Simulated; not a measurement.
**GaSb: a single-point run**

Aim: a sound single-point run of GaSb. The structure is shown as the input types it. The cell is built on a prototype (CsCl type) and needn't be the phase found in nature.

Computed with an electronic-structure code (density functional or hybrid calculation with the settings of its input, plane waves, unless a step's input says otherwise).

7 further runs of the same task are left out: 6 for a known fault of the program, 1 that didn't finish.

**1. The system as given**

The structure is cubic, space group Pm-3m (No. 221). The conventional cell has a = 3.582 Å, b = 3.582 Å, c = 3.582 Å, α = 90.00°, β = 90.00°, γ = 90.00°. Around Ga (site symmetry m-3m) lie 8 Sb at 3.10 Å. Sb (site symmetry m-3m) is surrounded by 8 Ga at 3.10 Å.

Structure file:

```cif
data_structure
_symmetry_space_group_name_H-M 'P 1'
_symmetry_Int_Tables_number 1
_cell_length_a 3.5818
_cell_length_b 3.5818
_cell_length_c 3.5818
_cell_angle_alpha 90.000
_cell_angle_beta 90.000
_cell_angle_gamma 90.000
_cell_volume 45.95
loop_
_atom_site_label
_atom_site_type_symbol
_atom_site_fract_x
_atom_site_fract_y
_atom_site_fract_z
_atom_site_occupancy
Ga1 Ga 0.00000 0.00000 0.00000 1
Sb1 Sb 0.50000 0.50000 0.50000 1
```

**2. Input and run**

The input, input.yaml:

```yaml
crystal:
  lattice:
    - [3.5818184809, 0.0, 0.0]
    - [0.0, 3.5818184809, 0.0]
    - [0.0, 0.0, 3.5818184809]
  atoms:
    - { symbol: Ga, position: [0.0, 0.0, 0.0] }
    - { symbol: Sb, position: [0.5, 0.5, 0.5] }
kpoints:
  mp_grid: { grid: [4, 4, 4] }
hamiltonian:
  xc: { exchange: pbe, correlation: pbe, exx: { coeff: -0.2, omega: 0.3 } }
scf:
  occupations: { method: fermi_dirac, width: 0.02 }
  n_extra_bands: 4
output:
  forces: true
  stress: true
  eigenvalues: true
```

The run is started by

```sh
$ dft run input.yaml --threads 4 --pin off --max-ram 3686MiB --backend cpu --events-out ev --progress --plain --runs-dir out
```

Log:

```text
Error: invalid value for `hamiltonian.xc.exx.coeff`: must be finite and in (0, 1]; got -0.2
```

It took 0.04 s on 4 threads of Arm Neoverse N1, shared host; peak memory 0.031 GiB.

**3. Diagnosis**

The program refused the input before any cycle. The line that matters: «invalid value for `hamiltonian.xc.exx.coeff`: must be finite and in (0, 1]; got -0.2»

The program checks this value's range before starting, and it fails the check.

Fix: choose a value inside the allowed range.

**4. What came out**

| quantity | value |
| --- | --- |
| ending | refused |
| cause | value out of range |

What this shows: No usable result came of this input.
